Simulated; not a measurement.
TlF in the rocksalt structure, relaxed with r2SCAN, was run under altered settings. All numbers are computed, without spin polarisation but where a row says otherwise.

```yaml
crystal:
  lattice:
    - [0.00000, 2.78297, 2.78297]
    - [2.78297, 0.00000, 2.78297]
    - [2.78297, 2.78297, 0.00000]
  atoms:
    - { symbol: Tl, position: [0.00000, 0.00000, 0.00000] }
    - { symbol: F, position: [0.50000, 0.50000, 0.50000] }
```

The base run's other keys:
```yaml
kpoints:
  mp_grid: { grid: [4, 4, 4] }
hamiltonian:
  xc: hse06
scf:
  occupations: { method: fixed }
  n_extra_bands: 4
```

It takes 11 iterations with 869 plane waves at 420 eV and 8 k points, and leaves a mean stress of +1.83 GPa. The gap over this mesh is 2.985 eV. It ran on 4 threads of Arm Neoverse N1, with other jobs on the host.

Outcomes, with energy and stress as changes against the base:
```
                                  setting    outcome  ΔF (meV/atom)  Δ mean stress (GPa)  gap on the mesh (eV)  iterations  wall time
                     hamiltonian.xc: pbe0  converged              –                 -0.2                 3.663          12      7.2 s
PBE hybrid, exx coeff 0.35, omega 0.3 1/Å  converged              –                 -0.2                 3.098          12      8.1 s
 PBE hybrid, exx coeff 0.3, omega 0.3 1/Å  converged              –                 -0.1                 2.946          12      7.8 s
 PBE hybrid, exx coeff 0.4, omega 0.3 1/Å  converged              –                 -0.3                 3.251          12      8.1 s
              scf.eigensolver.kind: dense  converged            0.0                  0.0                 2.985          11       31 s
```
A dash marks a value that wasn't obtained or can't be compared. Stress is positive in compression. The base took 7.5 s.

- hamiltonian.xc: pbe0. The mean stress moves by -0.2 GPa and the gap on the mesh by +0.679 eV (to 3.663). It's another functional on the same cell, so totals aren't comparable.
- PBE hybrid, exx coeff 0.35, omega 0.3 1/Å. That is 35 % exact exchange, screened with ω = 0.3 1/Å, against HSE06's 25 % screened at 0.208 1/Å. The mean stress moves by -0.2 GPa and the gap on the mesh by +0.114 eV (to 3.098). Totals of different functionals aren't comparable.
- PBE hybrid, exx coeff 0.3, omega 0.3 1/Å. That is 30 % exact exchange, screened with ω = 0.3 1/Å, against HSE06's 25 % screened at 0.208 1/Å. The mean stress moves by -0.1 GPa and the gap on the mesh by -0.039 eV (to 2.946). Totals of different functionals aren't comparable.
- PBE hybrid, exx coeff 0.4, omega 0.3 1/Å. That is 40 % exact exchange, screened with ω = 0.3 1/Å, against HSE06's 25 % screened at 0.208 1/Å. The mean stress moves by -0.3 GPa and the gap on the mesh by +0.266 eV (to 3.251). Totals of different functionals aren't comparable.

Within 1 meV an atom, 0.1 GPa and 0.005 eV of the base stay: scf.eigensolver.kind: dense.

Spin-orbit coupling is left out; in compounds of Pb, Bi, Tl or Hg it can lower a gap by up to about 1 eV, split its edges or invert the bands.

The stress of a hybrid is loosely converged in these runs.

The meshes of the hybrids are coarse, so their gaps aren't converged to the digits shown.
